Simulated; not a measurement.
Formation energy of NiAs-type ScTe

Computed with an electronic-structure code (plane waves, PAW, 420 eV cutoff): PBE, scalar-relativistic, no spin polarisation, 10×10×6 k-mesh, Gaussian smearing of 0.05 eV; PAW files: the program's generated set soft_2.

The compound is reported in the structure type of the start.

The structure is hexagonal, space group P6_3/mmc (No. 194). The conventional cell has a = 4.157 Å, b = 4.157 Å, c = 6.896 Å, α = 90.00°, β = 90.00°, γ = 120.00°. Sc (site symmetry -3m) has 6 Te at 2.95 Å as nearest neighbours. Te (site symmetry -6m2) is surrounded by 6 Sc at 2.95 Å. (Neighbours are counted to 15 % beyond the shortest distance.)

The elements were computed in their standard states with the same datasets, cutoff and functional. Absolute energies hang on the potentials; compare differences alone.

Energy of the relaxed cell (4 atoms, smearing extrapolated to zero): -18236.230 eV. Elements, in eV/atom: Sc -2135.809, Te -6979.958.

Q: What is the formation energy?

A: [-18236.230 − (2 × -2135.809 + 2 × -6979.958)] / 4 = -1.17 eV/atom, or -113 kJ per mole of atoms.

The value is for 0 K, without zero-point energy. A negative value shows stability against the elements alone, not against other compounds or structures.

A formal count (Sc³⁺, Te²⁻) leaves 1 electron a formula unit beyond the anions' closed shells. It goes into the bands above the anion p states, which fits the metal found.

Scalar-relativistic only: spin–orbit splittings of the heavy atoms' levels are missing.

Run time: the PBE single point behind this (4 atoms in its input) needed 33 s of wall time on 2 threads of Arm Neoverse V2, with a peak memory of 0.62 GiB. Launch command: `dft run input.yaml --threads 2 --pin off --max-ram 2662MiB --backend cpu --events-out ev --progress --plain --runs-dir out`. The host was shared, so the time is rough. The program was a development build.
